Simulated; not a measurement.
Theory: DFT PBE, scalar-relativistic, plane waves, PAW. All cells share a 420 eV cutoff and Γ-centred k meshes spaced about 0.3 Å⁻¹ or finer (0.25 for metals, 2π included). Collinear spin where magnetic atoms keep a moment.

Relaxed structures of TiGa6, with energies over the first row. Coordination counts all near atoms (those within 1.25 times the shortest distance at each site; a slash parts the counts of unlike sites).

| # | form | sites | V (Å³/atom) | coordination | ΔE (meV/atom) | moments |
| --- | --- | --- | --- | --- | --- | --- |
| 1 | P4/mmm | Ti 1b; Ga 4j, 2e | 17.7 | Ti 12, Ga 10 | 0 | no moments |
| 2 | Fm-3m | Ti 4a; Ga 24d | 17.8 | Ti 12, Ga 10 | 30 | no moments |
| 3 | P4/mmm | Ti 1c; Ga 4i, 1b, 1a | 17.5 | Ti 12, Ga 8/10/12 | 40 | no moments |
| 4 | P6/m | Ti 1b; Ga 6j | 17.4 | Ti 14, Ga 9 | 85 | no moments |

A further structure, relaxed alike (no moments):

```yaml
crystal:
  lattice:
    - [2.63587, 1.52182, 5.14470]
    - [-2.63587, 1.52182, 5.14470]
    - [0.00000, -3.04364, 5.14470]
  atoms:
    - { symbol: Ti, position: [0.00000, 0.00000, 0.00000] }
    - { symbol: Ga, position: [0.41115, 0.91647, 0.41115] }
    - { symbol: Ga, position: [0.41115, 0.41115, 0.91647] }
    - { symbol: Ga, position: [0.91647, 0.41115, 0.41115] }
    - { symbol: Ga, position: [0.58885, 0.08353, 0.58885] }
    - { symbol: Ga, position: [0.08353, 0.58885, 0.58885] }
    - { symbol: Ga, position: [0.58885, 0.58885, 0.08353] }
```

Task: Where does it fall in the ranking, and at what energy?

Result: It is the highest, 134 meV/atom above row 1, with space group R-3m (No. 166) and 17.7 Å³/atom. Counting all near atoms, this cell has Ti 12, Ga 9 and row 1 has Ti 12, Ga 10. Ti is surrounded by 12 Ga at 2.96 Å; Ga is surrounded by 5 Ga at 2.61–2.69 Å, 2 Ga at 2.90 Å and 2 Ti at 2.96 Å.

For metals, differences of a few meV/atom aren't resolved. Trial moments fell under 0.15 μB along the way in P4/mmm, Fm-3m, P6/m and R-3m; another start might hold them. With atoms moved at random, row 1 and row 3 came back. Row 2, row 4 and the further cell had no clear such test and can be saddle points.

Wall-clock times, where recorded: PBE single point (5 runs, 7 atoms), 14 to 57 s each on one thread; PBE cell relaxation (5 runs, 7 atoms), 47 s to 7.9 min each on one thread; PBE phonon run, 5.6 min on 3 threads. They ran on Intel Xeon at 2.7 GHz. Launch command of the longest: `dft run input.yaml --threads 1 --pin off --max-ram 2560MiB --backend cpu --events-out ev --progress --plain --runs-dir out`. This isn't a like-for-like benchmark. The hosts were shared, and the program was a development build.
